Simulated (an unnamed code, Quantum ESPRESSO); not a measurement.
# Ballistic transmission: Cu chain with one N atom in line, part 2 of 4

Aim: the zero-bias transmission with pwcond for this junction: Cu chain with one N atom in line.

Quantum ESPRESSO 7.5; plane-wave DFT, PBE, GBRV ultrasoft pseudopotentials; cross-check by the unnamed code with PAW datasets.

So far. Step 2 (Ground state): The run needed 55 iterations to bring the estimated error under 1e-07 Ry; the largest force on any atom, held or free, is 0.50 eV/Å.

## Step 3: The open system

Level of this step: transmission by pwcond, lead and junction from one cell; plane-wave DFT, PBE, GBRV ultrasoft pseudopotentials (Quantum ESPRESSO).

prefixt takes both regions from one run: the lead from 0 to bdl, the scattering region from bdl to bds (units of alat). ikind = 1 puts the same lead on both sides. The program's T_tot counts both spins in a run without spin; the tables below give T per spin.

The input, cond.in:

```
&inputcond
  outdir = './out'
  prefixt = 'scf'
  tran_file = 'cond.dat'
  bdl = 0.6133333333
  bds = 3.2153066667
  ikind = 1
  ewind = 4.0
  epsproj = 1e-05
  nz1 = 7
  energy0 = 2.0
  denergy = -0.1
/
1
  0.00000000 0.00000000 1.00000000
41
```

Started as:

```console
$ OMP_NUM_THREADS=1 mpirun -n 2 pwcond.x -in cond.in > cond.out
```

The program printed:

```text
[banner, memory and clock lines left out]
Program PWCOND v.7.5 starts

          URL

     ./out/scf.save/

     IMPORTANT: XC functional enforced from input :
     Exchange-correlation= PBE
                           (   1   4   3   4   0   0   0)
     Any further DFT definition will be discarded
     Please, verify this is what you really want

     negative rho (up, down):  6.184E-06 0.000E+00
     Reading collected, re-writing distributed wavefunctions

===== INPUT FILE containing all the regions =====

     GEOMETRY:

     lattice parameter (alat)  =      14.1729  a.u.
     the volume                =    9153.8289 (a.u.)^3
     the cross section         =     200.8724 (a.u.)^2
     l of the unit cell        =       3.2153 (alat)
     number of atoms/cell      =           11
     number of atomic types    =            2

     crystal axes: (cart. coord. in units of alat)
               a(1) = (  1.0000  0.0000  0.0000 )
               a(2) = (  0.0000  1.0000  0.0000 )
               a(3) = (  0.0000  0.0000  3.2153 )

   Cartesian axes

     site n.     atom                  positions (alat units)
          1        Cu     tau(  1)=(  0.5000  0.5000  3.2153  )
          2        Cu     tau(  2)=(  0.5000  0.5000  0.3067  )
          3        Cu     tau(  3)=(  0.5000  0.5000  0.6133  )
          4        Cu     tau(  4)=(  0.5000  0.5000  0.9200  )
          5        Cu     tau(  5)=(  0.5000  0.5000  1.2267  )
          6        N      tau(  6)=(  0.5000  0.5000  1.4543  )
          7        Cu     tau(  7)=(  0.5000  0.5000  1.6820  )
          8        Cu     tau(  8)=(  0.5000  0.5000  1.9886  )
          9        Cu     tau(  9)=(  0.5000  0.5000  2.2953  )
         10        Cu     tau( 10)=(  0.5000  0.5000  2.6020  )
         11        Cu     tau( 11)=(  0.5000  0.5000  2.9086  )

     nr1s                      =           54
     nr2s                      =           54
     nr3s                      =          180
     nr1sx                     =           54
     nr2sx                     =           54
     nr3sx                     =          180
     nr1                       =           60
     nr2                       =           60
     nr3                       =          192
     nr1x                      =           60
     nr2x                      =           60
     nr3x                      =          192

 _______________________________
  Radii of nonlocal spheres:

     type       ibeta     ang. mom.          radius (alat units)
       Cu         1         0                    0.1102
       Cu         2         0                    0.1102
       Cu         3         1                    0.1102
       Cu         4         1                    0.1102
       Cu         5         2                    0.1102
       Cu         6         2                    0.1102
       N          1         0                    0.0853
       N          2         0                    0.0853
       N          3         1                    0.0853
       N          4         1                    0.0853
----- General information -----

--- T calc. with identical leads (ikind=1) ---

     nrx                       =           54
     nry                       =           54
     nz1                       =            7

     energy0               =         2.0E+00
     denergy               =        -1.0E-01
     nenergy               =         41
     ecut2d                =         3.4E+01
     ewind                 =         4.0E+00
     epsproj               =         1.0E-05

     number of k_|| points=    1
                       cryst. coord.
        k(    1) = (   0.0000000   0.0000000), wk =   1.0000000
----- Information about left/right lead -----

     nocros                   =           18
     noins                    =           18
     norb                     =           54
     norbf                    =          170
     nrz                      =           34

      iorb      type   ibeta   ang. mom.   m       position (alat)
        1        1       1        0        1   taunew(   1)=(  0.5000  0.5000  0.0000)
        2        1       2        0        1   taunew(   2)=(  0.5000  0.5000  0.0000)
        3        1       3        1        1   taunew(   3)=(  0.5000  0.5000  0.0000)
        4        1       3        1        2   taunew(   4)=(  0.5000  0.5000  0.0000)
        5        1       3        1        3   taunew(   5)=(  0.5000  0.5000  0.0000)
        6        1       4        1        1   taunew(   6)=(  0.5000  0.5000  0.0000)
        7        1       4        1        2   taunew(   7)=(  0.5000  0.5000  0.0000)
        8        1       4        1        3   taunew(   8)=(  0.5000  0.5000  0.0000)
        9        1       5        2        1   taunew(   9)=(  0.5000  0.5000  0.0000)
       10        1       5        2        2   taunew(  10)=(  0.5000  0.5000  0.0000)
       11        1       5        2        3   taunew(  11)=(  0.5000  0.5000  0.0000)
       12        1       5        2        4   taunew(  12)=(  0.5000  0.5000  0.0000)
       13        1       5        2        5   taunew(  13)=(  0.5000  0.5000  0.0000)
       14        1       6        2        1   taunew(  14)=(  0.5000  0.5000  0.0000)
       15        1       6        2        2   taunew(  15)=(  0.5000  0.5000  0.0000)
       16        1       6        2        3   taunew(  16)=(  0.5000  0.5000  0.0000)
       17        1       6        2        4   taunew(  17)=(  0.5000  0.5000  0.0000)
       18        1       6        2        5   taunew(  18)=(  0.5000  0.5000  0.0000)
       19        1       1        0        1   taunew(  19)=(  0.5000  0.5000  0.3067)
       20        1       2        0        1   taunew(  20)=(  0.5000  0.5000  0.3067)
       21        1       3        1        1   taunew(  21)=(  0.5000  0.5000  0.3067)
       22        1       3        1        2   taunew(  22)=(  0.5000  0.5000  0.3067)
       23        1       3        1        3   taunew(  23)=(  0.5000  0.5000  0.3067)
       24        1       4        1        1   taunew(  24)=(  0.5000  0.5000  0.3067)
       25        1       4        1        2   taunew(  25)=(  0.5000  0.5000  0.3067)
       26        1       4        1        3   taunew(  26)=(  0.5000  0.5000  0.3067)
       27        1       5        2        1   taunew(  27)=(  0.5000  0.5000  0.3067)
       28        1       5        2        2   taunew(  28)=(  0.5000  0.5000  0.3067)
       29        1       5        2        3   taunew(  29)=(  0.5000  0.5000  0.3067)
       30        1       5        2        4   taunew(  30)=(  0.5000  0.5000  0.3067)
       31        1       5        2        5   taunew(  31)=(  0.5000  0.5000  0.3067)
[...]
120        1       3        1        2   taunew( 120)=(  0.5000  0.5000  1.9886)
      121        1       3        1        3   taunew( 121)=(  0.5000  0.5000  1.9886)
      122        1       4        1        1   taunew( 122)=(  0.5000  0.5000  1.9886)
      123        1       4        1        2   taunew( 123)=(  0.5000  0.5000  1.9886)
      124        1       4        1        3   taunew( 124)=(  0.5000  0.5000  1.9886)
      125        1       5        2        1   taunew( 125)=(  0.5000  0.5000  1.9886)
      126        1       5        2        2   taunew( 126)=(  0.5000  0.5000  1.9886)
      127        1       5        2        3   taunew( 127)=(  0.5000  0.5000  1.9886)
      128        1       5        2        4   taunew( 128)=(  0.5000  0.5000  1.9886)
      129        1       5        2        5   taunew( 129)=(  0.5000  0.5000  1.9886)
      130        1       6        2        1   taunew( 130)=(  0.5000  0.5000  1.9886)
      131        1       6        2        2   taunew( 131)=(  0.5000  0.5000  1.9886)
      132        1       6        2        3   taunew( 132)=(  0.5000  0.5000  1.9886)
      133        1       6        2        4   taunew( 133)=(  0.5000  0.5000  1.9886)
      134        1       6        2        5   taunew( 134)=(  0.5000  0.5000  1.9886)
      135        1       1        0        1   taunew( 135)=(  0.5000  0.5000  2.2953)
      136        1       2        0        1   taunew( 136)=(  0.5000  0.5000  2.2953)
      137        1       3        1        1   taunew( 137)=(  0.5000  0.5000  2.2953)
      138        1       3        1        2   taunew( 138)=(  0.5000  0.5000  2.2953)
      139        1       3        1        3   taunew( 139)=(  0.5000  0.5000  2.2953)
      140        1       4        1        1   taunew( 140)=(  0.5000  0.5000  2.2953)
      141        1       4        1        2   taunew( 141)=(  0.5000  0.5000  2.2953)
      142        1       4        1        3   taunew( 142)=(  0.5000  0.5000  2.2953)
      143        1       5        2        1   taunew( 143)=(  0.5000  0.5000  2.2953)
      144        1       5        2        2   taunew( 144)=(  0.5000  0.5000  2.2953)
      145        1       5        2        3   taunew( 145)=(  0.5000  0.5000  2.2953)
      146        1       5        2        4   taunew( 146)=(  0.5000  0.5000  2.2953)
      147        1       5        2        5   taunew( 147)=(  0.5000  0.5000  2.2953)
      148        1       6        2        1   taunew( 148)=(  0.5000  0.5000  2.2953)
      149        1       6        2        2   taunew( 149)=(  0.5000  0.5000  2.2953)
      150        1       6        2        3   taunew( 150)=(  0.5000  0.5000  2.2953)
      151        1       6        2        4   taunew( 151)=(  0.5000  0.5000  2.2953)
      152        1       6        2        5   taunew( 152)=(  0.5000  0.5000  2.2953)
      153        1       1        0        1   taunew( 153)=(  0.5000  0.5000  2.6020)
      154        1       2        0        1   taunew( 154)=(  0.5000  0.5000  2.6020)
      155        1       3        1        1   taunew( 155)=(  0.5000  0.5000  2.6020)
      156        1       3        1        2   taunew( 156)=(  0.5000  0.5000  2.6020)
      157        1       3        1        3   taunew( 157)=(  0.5000  0.5000  2.6020)
      158        1       4        1        1   taunew( 158)=(  0.5000  0.5000  2.6020)
      159        1       4        1        2   taunew( 159)=(  0.5000  0.5000  2.6020)
      160        1       4        1        3   taunew( 160)=(  0.5000  0.5000  2.6020)
      161        1       5        2        1   taunew( 161)=(  0.5000  0.5000  2.6020)
      162        1       5        2        2   taunew( 162)=(  0.5000  0.5000  2.6020)
      163        1       5        2        3   taunew( 163)=(  0.5000  0.5000  2.6020)
      164        1       5        2        4   taunew( 164)=(  0.5000  0.5000  2.6020)
      165        1       5        2        5   taunew( 165)=(  0.5000  0.5000  2.6020)
      166        1       6        2        1   taunew( 166)=(  0.5000  0.5000  2.6020)
      167        1       6        2        2   taunew( 167)=(  0.5000  0.5000  2.6020)
      168        1       6        2        3   taunew( 168)=(  0.5000  0.5000  2.6020)
      169        1       6        2        4   taunew( 169)=(  0.5000  0.5000  2.6020)
      170        1       6        2        5   taunew( 170)=(  0.5000  0.5000  2.6020)
 ngper, shell number =          545          70
 ngper, n2d =          545         143
---  E-Ef =    2.0000000  k =    0.0000000   0.0000000
---  ie =          1  ik =          1
 Nchannels of the left tip =            0
 Right moving states:
   k1(2pi/a)   k2(2pi/a)   E-Ef (eV)
 Left moving states:
   k1(2pi/a)   k2(2pi/a)   E-Ef (eV)

 to transmit
          E-Ef(ev), T =    2.0000000   0.0000000
---  E-Ef =    1.9000000  k =    0.0000000   0.0000000
---  ie =          2  ik =          1
 Nchannels of the left tip =            0
 Right moving states:
   k1(2pi/a)   k2(2pi/a)   E-Ef (eV)
 Left moving states:
   k1(2pi/a)   k2(2pi/a)   E-Ef (eV)

 to transmit
          E-Ef(ev), T =    1.9000000   0.0000000
---  E-Ef =    1.8000000  k =    0.0000000   0.0000000
---  ie =          3  ik =          1
 Nchannels of the left tip =            0
 Right moving states:
   k1(2pi/a)   k2(2pi/a)   E-Ef (eV)
 Left moving states:
   k1(2pi/a)   k2(2pi/a)   E-Ef (eV)

 to transmit
          E-Ef(ev), T =    1.8000000   0.0000000
[... further energies and points left out ...]
---  E-Ef =   -1.8000000  k =    0.0000000   0.0000000
---  ie =         39  ik =          1
 Nchannels of the left tip =            0
 Right moving states:
   k1(2pi/a)   k2(2pi/a)   E-Ef (eV)
 Left moving states:
   k1(2pi/a)   k2(2pi/a)   E-Ef (eV)

 to transmit
          E-Ef(ev), T =   -1.8000000   0.0000000
---  E-Ef =   -1.9000000  k =    0.0000000   0.0000000
---  ie =         40  ik =          1
 Nchannels of the left tip =            0
 Right moving states:
   k1(2pi/a)   k2(2pi/a)   E-Ef (eV)
 Left moving states:
   k1(2pi/a)   k2(2pi/a)   E-Ef (eV)

 to transmit
          E-Ef(ev), T =   -1.9000000   0.0000000
---  E-Ef =   -2.0000000  k =    0.0000000   0.0000000
---  ie =         41  ik =          1
 Nchannels of the left tip =            0
 Right moving states:
   k1(2pi/a)   k2(2pi/a)   E-Ef (eV)
 Left moving states:
   k1(2pi/a)   k2(2pi/a)   E-Ef (eV)

 to transmit
          E-Ef(ev), T =   -2.0000000   0.0000000
   T_tot     2.00000      0.00000E+00
   T_tot     1.90000      0.00000E+00
   T_tot     1.80000      0.00000E+00
   T_tot     1.70000      0.00000E+00
   T_tot     1.60000      0.00000E+00
   T_tot     1.50000      0.00000E+00
   T_tot     1.40000      0.00000E+00
   T_tot     1.30000      0.00000E+00
   T_tot     1.20000      0.00000E+00
   T_tot     1.10000      0.00000E+00
   T_tot     1.00000      0.00000E+00
   T_tot     0.90000      0.00000E+00
   T_tot     0.80000      0.00000E+00
   T_tot     0.70000      0.00000E+00
   T_tot     0.60000      0.00000E+00
   T_tot     0.50000      0.00000E+00
   T_tot     0.40000      0.00000E+00
   T_tot     0.30000      0.00000E+00
   T_tot     0.20000      0.93197E+00
   T_tot     0.10000      0.10594E+01
   T_tot    -0.00000      0.11850E+01
   T_tot    -0.10000      0.00000E+00
   T_tot    -0.20000      0.13083E+01
   T_tot    -0.30000      0.71875E+00
   T_tot    -0.40000      0.16476E+01
   T_tot    -0.50000      0.16588E+01
   T_tot    -0.60000      0.00000E+00
   T_tot    -0.70000      0.00000E+00
   T_tot    -0.80000      0.11101E+01
   T_tot    -0.90000      0.23488E+01
   T_tot    -1.00000      0.51152E+00
   T_tot    -1.10000      0.00000E+00
   T_tot    -1.20000      0.00000E+00
   T_tot    -1.30000      0.00000E+00
   T_tot    -1.40000      0.00000E+00
   T_tot    -1.50000      0.00000E+00
   T_tot    -1.60000      0.00000E+00
   T_tot    -1.70000      0.00000E+00
   T_tot    -1.80000      0.00000E+00
   T_tot    -1.90000      0.00000E+00
   T_tot    -2.00000      0.00000E+00

Note: The following floating-point exceptions are signalling: IEEE_UNDERFLOW_FLAG
Note: The following floating-point exceptions are signalling: IEEE_UNDERFLOW_FLAG
```

The run finished, but its numbers are not taken as the system's. The fault: channel counts that the second code doesn't bear out, a failure of the reduced basis or of the integration along z.

[end of part 2 of 4]

[Logs are printed without paths, hosts, clocks, repeated set-up lines and the standing remarks that a program may print on its own settings, such as how far it seeks lower states.]

[Hosts, paths, dates, database ids (printed as entryN), source tags and the programs' standing remarks are cut or masked in the printed files.]

[Maps of the electrostatic potential energy from the unnamed code leave out the sawtooth potential of an applied field or a dipole correction, so their vacuum need not be flat; planar profiles and work functions include it.]
